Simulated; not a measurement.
Cs2MnS2: settings compared

The command:

```bash
dft run input.yaml --threads 1 --pin off --max-ram 2560MiB --backend cpu --events-out ev --progress --plain --runs-dir out
```

The input file (plane waves):

```yaml
crystal:
  lattice:
    - [0.0, 0.0, 6.56647]
    - [7.455557, 0.0, 0.0]
    - [3.727778, 7.035574, -3.283235]
  atoms:
    - { symbol: Mn, position: [0.25, 0.0, 0.0] }
    - { symbol: Mn, position: [0.75, 0.0, 0.0] }
    - { symbol: S, position: [0.90209, 0.27841, 0.80418] }
    - { symbol: S, position: [0.09791, 0.72159, 0.19582] }
    - { symbol: S, position: [0.59791, 0.08259, 0.19582] }
    - { symbol: S, position: [0.40209, 0.91741, 0.80418] }
    - { symbol: Cs, position: [0.14886, 0.19093, 0.29772] }
    - { symbol: Cs, position: [0.85114, 0.80907, 0.70228] }
    - { symbol: Cs, position: [0.35114, 0.48865, 0.70228] }
    - { symbol: Cs, position: [0.64886, 0.51135, 0.29772] }
  symmetry: { tolerance: 0.0003 }
kpoints:
  mp_grid: { grid: [3, 3, 3], shift: [0, 0, 0] }
magnetization:
  spin_polarized: false
scf:
  occupations: { method: fermi_dirac }
hamiltonian:
  pseudopotentials: { kind: paw }
  xc: pbe
basis:
  ecutwfc: 420
output:
  forces: true
  stress: true
  eigenvalues: true
  write_density: true
  write_potential: true
  elf: true
  volumetric_format: npy
```

Origin of the cell: a known structure type with other elements, at an estimated volume, so it need not be a known compound.

The smearing width isn't typed, so it takes its default of 0.1 eV.

Output of this run (shortened):

```
Pseudopotentials: kind: paw
Pseudopotential: Mn, paw, valence charge 15, recommended cutoff 420 eV (normal), Mn.paw
Pseudopotential: S, paw, valence charge 6, recommended cutoff 420 eV (normal), S.paw
Pseudopotential: Cs, paw, valence charge 9, recommended cutoff 420 eV (normal), Cs.paw
Functional definition: PBE
  exchange = pbe_x(kappa = kappa, mu = beta*pi^2/3)
  correlation = pbe_c(beta = beta)
Crystal: 10 atoms, lattice volume = 344.438 Å³
Basis set: ecut = 420 eV, 6785 PW (Γ), exchange–correlation on 90×100×120 points (8 copies of the dense FFT grid, shifted against one another)
Bands: 55, of which v1, the nominal top of the filled ones, is band 45 counted from 1 (44 counted from 0)
Symmetry: 8 space group operations
Space group: Ibam (ITA 72), of the structure as read, at distance tolerance 2.1e-3 Å
[… 7 lines left out …]
Initial density: superposition of atomic densities (neutral atoms: chi_scale 0, normalization atom), corrected by the library's trained network
Functional: x = pbe(κ = 0.804, μ = 0.219515), c = pbe(β = 0.066725)
SCF iter   1: F=—  HF=-34093.841182 eV  Δρ=1.58e-3  dr2=1.02e-2
SCF iter   2: F=—  HF=-34093.849286 eV  Δρ=1.12e-3  dr2=1.84e-3
SCF iter   3: F=—  HF=-34093.848968 eV  Δρ=4.80e-4  dr2=3.75e-4
SCF iter   4: F=—  HF=-34093.848932 eV  Δρ=3.01e-4  dr2=1.18e-4
SCF iter   5: F=—  HF=-34093.848931 eV  Δρ=1.35e-4  dr2=2.34e-5
SCF iter   6: F=—  HF=-34093.848936 eV  Δρ=6.09e-5  dr2=4.47e-6
SCF iter   7: F=—  HF=-34093.848936 eV  Δρ=1.17e-5  dr2=2.90e-7
SCF iter   8: F=-34093.848936 eV  HF=-34093.848936 eV  Δρ=4.54e-6  dr2=7.04e-8
SCF 1 converged in 8 iterations: F = -34093.848936 eV  dr2 = 7.04e-8
SCF converged after 8 iterations
Free energy (F): -34093.848936 eV
Harris-Foulkes:  -34093.848936 eV  (|F-HF|=2.00e-8)
Internal energy: -34093.329273 eV  (E = F + TS)
E sigma→0 (E₀):  -34093.589104 eV
Entropy (-TS):   -0.519663 eV (-51.966 meV/atom)
Fermi energy:    6.271771 eV
--- Per-component energies (eV) ---
  E_band       = -914.065963
  E_kinetic    = 1596.421196
  E_local      = -8814.808978  (includes V_loc(G=0)·N_el)
  E_nonlocal   = 725.735323
  E_hartree    = 3713.530708
  E_xc         = -1307.123881
  E_vxc        = -1138.545412  (∫ρ·V_xc dr)
  E_paw        = -25272.929714  (= ΣΔE_a)
  E_vpaw       = -709.906594  (= ΣTr[D̂ρ^β])
  E_aug_tail   = -0.000017  (compensation charges beyond the density's cutoff)
  E_ewald      = -4734.153910
  E_smearing   = -0.519663  (= −TS)
  Σ components = -34093.848936   (vs F -34093.848936, Δ=0.00e0)
--- Forces (eV/Å), atoms counted from 1 ---
  atom   1  Mn     0.000000     0.000000     0.000000
  atom   2  Mn     0.000000     0.000000    -0.000000
  atom   3  S     -1.420562     1.481476     0.000000
[… 2 lines left out …]
  atom   6  S      1.420562     1.481476     0.000000
  atom   7  Cs    -0.105542    -0.088553     0.000000
  atom   8  Cs     0.105542     0.088553     0.000000
  atom   9  Cs    -0.105542     0.088553     0.000000
  atom  10  Cs     0.105542    -0.088553     0.000000
  max |Σ_I F_I| component: 2.22e-16 eV/Å
--- Stress (GPa, compression-positive) ---
       -3.542619       0.000000       0.000000
        0.000000      -3.910177       0.000000
        0.000000       0.000000      -6.979554
  P = ⅓ Tr σ = -4.8108 GPa (-48.108 kbar)
```

The same input was run again with these changes:

1. `scf.mixing.preconditioner` default → none; `scf.mixing.algorithm` default → msr1; `scf.mixing.beta` default → 0.1
2. `scf.occupations.method` fermi_dirac → gaussian; `scf.occupations.width` default → 0.15
3. `hamiltonian.xc` pbe → pbesol; `scf.occupations.method` fermi_dirac → gaussian; `scf.occupations.width` default → 0.1
4. `hamiltonian.xc` pbe → b3-lyp; `scf.max_iter` default → 60

| run | end | SCF iterations | P (GPa) | max force component (eV/Å) | moment (μB) | ΔE(σ→0) (meV/atom) |
| --- | --- | --- | --- | --- | --- | --- |
| base | converged | 8 | -4.81 | 1.481 | – | 0 |
| 1 | converged | 10 | -4.81 | 1.481 | – | 0.00 |
| 2 | converged | 9 | -4.95 | 1.499 | – | 0.43 |
| 3 | converged | 10 | -6.71 | 1.652 | – | – |
| 4 | input refused | 0 | – | – | – | – |

Energies are compared only where functional, datasets, charge and starting cell are the same.

Caveats of the base run: no spin polarisation, so a magnetic state may lie lower; the k mesh is coarse if the cell is a metal.

Time of the base run: 16 s on 1 thread of Arm Neoverse V1, on a shared host, peak memory 0.58 GiB, from the program's own first density.
